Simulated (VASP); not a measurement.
## Results of a VASP single-point calculation on CsBr (strained zincblende)

POSCAR

```
Cs Br
 1.0000000000000000
     0.0000000000000000    4.0917654536999999    3.9673757839000001
     4.0917654536999999    0.0000000000000000    3.9673757839000001
     4.0917654536999999    4.0917654536999999    0.0000000000000000
 Cs  Br
   1   1
Cartesian
  0.0000000000000000  0.0000000000000000  0.0000000000000000
  2.0458827268499999  2.0458827268499999  1.9836878919500001
```

- gap between bands v and c: 5.06 eV
- least direct gap: 5.28 eV

Band v is the last that the valence electrons fill when counted band by band, and c is the next. Levels in eV from the top of v:

```
point    v−1      v     c   c+1
    Γ  -0.22  -0.22  5.06  8.32
    X  -0.01  -0.01  6.68  7.14
    K  -0.06  -0.04  6.66  7.23
    L  -0.13  -0.12  6.92  7.32
    W  -0.11  -0.01  6.67  7.12
```

**Question.** Which of these levels of theory gave these results?
A. PBE with spin–orbit coupling
B. HSE06
C. PBE
D. PBE0
E. PBEsol
F. r²SCAN
G. LDA

**Answer.** B.

The INCAR was:

```
PREC = Accurate
LCHARG = .FALSE.
ISTART = 1
PRECFOCK = Fast
ISMEAR = 0
LHFCALC = .TRUE.
NBANDS = 15
NSW = 0
LWAVE = .FALSE.
LREAL = .FALSE.
EDIFF = 1E-7
SIGMA = 0.01
HFSCREEN = 0.2079
ALGO = Normal
ISIF = 2
NELM = 120
IBRION = -1
GGA = PE
AEXX = 0.25
ENCUT = 520
LASPH = .TRUE.
```

Run time: the HSE06 single point behind this (2 atoms in its input) needed 5.6 min (wall time) on one MPI rank of Intel Xeon 6975P-C. Command: `mpirun -np 1 vasp_std`. The host was shared, so the time is rough.
